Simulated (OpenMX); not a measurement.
## TiO in OpenMX: the effect of dispersion

Crystal: TiO.

```
Ti O
1.0
     3.00939    0.00000    0.00000
     0.00000    3.00939    0.00000
     0.00000    0.00000    3.68042
Ti O
1 1
Direct
  0.00000 0.00000 0.00000
  0.00000 0.00000 0.50000
```

The cell was built by a generator and needn't be a form met in nature.

Alike in all runs:

```yaml
Program: OpenMX 3.8.5
Task: single point
Functional: PBE
Potentials_or_basis: OpenMX 2013 PBE set, Ti7.0-s3p2d2, O6.0-s2p2d1, grid cutoff 400 Ry
k_mesh: 7 × 7 × 5
Occupations: fermi-dirac, width 0.05 eV
Spin: no spin polarisation
```

| dispersion | pressure (GPa) |
| --- | --- |
| none | ? |
| D3 | -1.7 |
| D3(BJ) | -2.5 |
| D4 | -1.8 |

Task: What does the run with dispersion none give?

Result: Pressure 0.0 GPa.

Caveats: the basis of atomic orbitals isn't converged, which shifts pressures, moduli and gaps; pairwise dispersion overbinds metals, which lowers pressure and volume (some runs).

Wall time of the runs with 2 atoms in the input: PBE single point, 52 s; PBE+D3(BJ) single point, 52 s; PBE+D3 single point, 52 s; PBE+D4 single point, 52 s. They ran on one thread of Arm Neoverse V1. The times give a sense of scale, and aren't a controlled comparison. The hosts were shared, so the times are rough.
